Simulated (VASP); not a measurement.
Si48H19N: single point with RPBE

The system is Si48H19N, a slab with vacuum.

```
CELL_PARAMETERS angstrom
7.68059 7.68059 0.00000
-7.68059 7.68059 0.00000
0.00000 0.00000 23.42765
ATOMIC_POSITIONS crystal
Si 0.68518 0.31404 0.41006
Si 0.81439 0.68798 0.40847
Si 0.04047 0.95949 0.44193
Si 0.31175 0.18524 0.40853
Si 0.96043 0.54263 0.43833
Si 0.19393 0.80580 0.41795
Si 0.45649 0.03836 0.43853
Si 0.53876 0.46096 0.43806
Si 0.87472 0.38966 0.37746
Si 0.89035 0.87678 0.37809
Si 0.12297 0.10961 0.37802
Si 0.38811 0.37476 0.37618
Si 0.11105 0.62776 0.37559
Si 0.37156 0.88860 0.37518
Si 0.60973 0.12429 0.37778
Si 0.62485 0.61168 0.37614
Si 0.99941 0.24974 0.32498
Si 0.99986 0.75032 0.31188
Si 0.24948 0.00039 0.31168
Si 0.50003 0.24965 0.31176
Si 0.24917 0.50036 0.32417
Si 0.49941 0.75059 0.32407
Si 0.75003 0.00028 0.32508
Si 0.74999 0.50001 0.31166
Si 0.87270 0.12701 0.26491
Si 0.87636 0.62464 0.25615
Si 0.12307 0.87684 0.25593
Si 0.37540 0.12370 0.25605
Si 0.12593 0.37277 0.26475
Si 0.37309 0.62667 0.26439
Si 0.62714 0.87388 0.26474
Si 0.62413 0.37568 0.25599
Si 0.75151 0.24844 0.20212
Si 0.74851 0.75159 0.20230
Si 0.99554 0.00437 0.20259
Si 0.24838 0.25158 0.20228
Si 0.00362 0.49644 0.20278
Si 0.25099 0.74899 0.20230
Si 0.50359 0.99631 0.20276
Si 0.49628 0.50363 0.20271
Si 0.87500 0.37500 0.14551
Si 0.87500 0.87500 0.14551
Si 0.12500 0.12500 0.14551
Si 0.37500 0.37500 0.14551
Si 0.12500 0.62500 0.14551
Si 0.37500 0.87500 0.14551
Si 0.62500 0.12500 0.14551
Si 0.62500 0.62500 0.14551
H 0.95163 0.29837 0.10671
H 0.79837 0.45163 0.10671
H 0.95163 0.79837 0.10671
H 0.79837 0.95163 0.10671
H 0.20163 0.04837 0.10671
H 0.04837 0.20163 0.10671
H 0.45163 0.29837 0.10671
H 0.29837 0.45163 0.10671
H 0.20163 0.54837 0.10671
H 0.04837 0.70163 0.10671
H 0.45163 0.79837 0.10671
H 0.29837 0.95163 0.10671
H 0.70163 0.04837 0.10671
H 0.54837 0.20163 0.10671
H 0.70163 0.54837 0.10671
H 0.54837 0.70163 0.10671
H 0.31250 0.67920 0.49090
H 0.17796 0.72450 0.51828
H 0.29540 0.82367 0.51385
N 0.25156 0.75168 0.49367
```

The cell was built by a generator and needn't be a form met in nature.

```yaml
Program: VASP 6.6.1
Task: single point
Functional: RPBE
Potentials_or_basis: VASP PAW PBE potentials, release 64 (Si, H, N)
Cutoff: 400 eV
k_mesh: 1 × 1 × 1
Occupations: gaussian, width 0.05 eV
Spin: no spin polarisation
Further_INCAR_settings: LREAL = Auto; ALGO = Normal; EDIFF = 1e-07; ISYM = 0
```

- Largest force: 0.435 eV/Å
- Band gap on the k mesh: 0.49 eV, direct

Forces in eV/Å, atoms in the order of the input:
```
Si  -0.083 -0.001 -0.005
Si   0.112 -0.005 -0.044
Si  -0.062  0.000  0.194
Si   0.114  0.006 -0.044
Si   0.012 -0.018  0.195
Si  -0.066 -0.001  0.033
Si   0.009  0.023  0.190
Si  -0.007  0.000  0.223
Si  -0.005 -0.017  0.129
Si  -0.012 -0.024  0.115
Si  -0.013  0.023  0.114
Si   0.015 -0.043  0.121
Si  -0.003 -0.033  0.084
Si  -0.003  0.034  0.083
Si  -0.007  0.016  0.127
Si   0.016  0.043  0.121
Si   0.007 -0.003  0.046
Si  -0.037 -0.060  0.134
Si  -0.039  0.060  0.134
Si  -0.006 -0.012  0.182
Si  -0.003 -0.007  0.030
Si  -0.003  0.008  0.030
Si   0.007  0.004  0.046
Si  -0.007  0.014  0.180
Si   0.003  0.000 -0.003
Si   0.004 -0.004 -0.030
Si  -0.007  0.000 -0.041
Si   0.004  0.005 -0.030
Si  -0.005 -0.001 -0.001
Si   0.004 -0.001  0.001
Si  -0.004  0.002 -0.002
Si  -0.013  0.000 -0.021
Si   0.017  0.000 -0.034
Si  -0.014  0.000 -0.038
Si  -0.024  0.000 -0.052
Si  -0.015  0.000 -0.038
Si   0.018  0.000 -0.062
Si   0.013  0.000 -0.036
Si   0.018  0.000 -0.062
Si  -0.024  0.000 -0.064
Si   0.305  0.030 -0.266
Si  -0.333  0.006 -0.281
Si  -0.333 -0.012 -0.273
Si  -0.321  0.009 -0.268
Si   0.305 -0.027 -0.260
Si   0.308  0.024 -0.261
Si   0.307 -0.033 -0.270
Si  -0.315 -0.011 -0.257
H   -0.330 -0.017 -0.049
H    0.308  0.021  0.045
H   -0.307  0.035  0.050
H    0.335 -0.028 -0.061
H   -0.307 -0.036  0.051
H    0.334  0.027 -0.060
H   -0.306  0.020  0.047
H    0.342 -0.015 -0.052
H   -0.339  0.028 -0.051
H    0.311 -0.031  0.041
H   -0.340 -0.029 -0.051
H    0.311  0.031  0.042
H   -0.331  0.017 -0.050
H    0.307 -0.023  0.045
H   -0.306 -0.021  0.047
H    0.342  0.015 -0.050
H    0.008  0.009  0.040
H    0.041  0.011  0.049
H    0.032 -0.024  0.045
N    0.059  0.016  0.151
```

Levels at points of the mesh, in eV from the valence-band top:
```
           k point  band 106  band 107  band 108  band 109  band 110  band 111
(0.00, 0.00, 0.00)     -0.22     -0.06      0.00      0.49      1.14      1.24
```

Wall time 2.4 min on 8 MPI ranks on Intel(R) Xeon(R) Platinum 8488C (Sapphire Rapids), on a shared host, peak memory 0.34 GiB a rank.

Caveat: the PAW data sets were made with another functional, which shifts forces and pressure a little. A hybrid or GW would open this gap; RPBE tends to underestimate it.
